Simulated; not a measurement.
A free-standing chair-type functionalised monolayer of GeSnHH was relaxed with 5 functionals in a PAW code, cell and atoms free, the symmetry of the start kept (meshes: PBE 6×6×1, r2SCAN 6×6×1, PBEsol 6×6×1, LDA 6×6×1, HSE06 6×6×1). (Calculated; spin-unpolarised; the phase may be known or hypothetical.)

The PBE result:
```
CELL_PARAMETERS angstrom
4.39675 0.00000 0.00000
-2.19838 3.80770 0.00000
0.00000 0.00000 31.86627
ATOMIC_POSITIONS crystal
Ge 0.33333 0.66667 0.32599
Sn 0.66667 0.33333 0.30157
H 0.33333 0.66667 0.37475
H 0.66667 0.33333 0.24711
```
Two periodic directions, a and b.

The sheet's in-plane cell has a = 4.397 Å, b = 4.397 Å (γ = 120.0°), and its outermost atoms lie 4.07 Å apart along the normal. Around Ge lie 1 H at 1.55 Å and 3 Sn at 2.66 Å; around Sn lie 1 H at 1.74 Å and 3 Ge at 2.66 Å; around H lie 1 Ge at 1.55 Å; around H lie 1 Sn at 1.74 Å.

**Question.** What lattice does HSE06 give?

**Answer.** a = 4.343 Å; the area differs by -2.4 % from PBE's. Around Ge lie 1 H at 1.54 Å and 3 Sn at 2.63 Å; around Sn lie 1 H at 1.72 Å and 3 Ge at 2.63 Å; around H lie 1 Ge at 1.54 Å (further sites aren't listed).

**Question.** What lattice does LDA give?

**Answer.** a = 4.281 Å; the area differs by -5.2 % from PBE's. Around Ge lie 1 H at 1.54 Å and 3 Sn at 2.59 Å; around Sn lie 1 H at 1.72 Å and 3 Ge at 2.59 Å; around H lie 1 Ge at 1.54 Å (further sites aren't listed).

**Question.** Held at the r2SCAN cell, what mean stress do LDA and PBE find, and does its sign point to their own minimum?

**Answer.** Yes. LDA -0.85 N/m, and its relaxed area is -2.7 % from r2SCAN's; PBE +0.77 N/m, and its relaxed area is +2.6 % from r2SCAN's. Compression counts positive, so a positive stress asks for a larger cell.

Wall times with 4 atoms in the input: LDA single point, 6.3 s; PBE band structure, 8.9 s; LDA relaxation, 9.5 s; PBEsol relaxation, 10 s; PBE relaxation, 14 s; r2SCAN relaxation, 34 s; HSE06 relaxation, 7.7 min. They ran on 4 threads of Intel Xeon Platinum 8375C (Ice Lake). Launch command: `dft run input.yaml --threads 4 --pin off --max-ram 5529MiB --backend cpu --events-out ev --progress --plain --runs-dir out`. The times give a sense of scale, and aren't a controlled comparison. The hosts were shared, so the times are rough. The program was a development build.
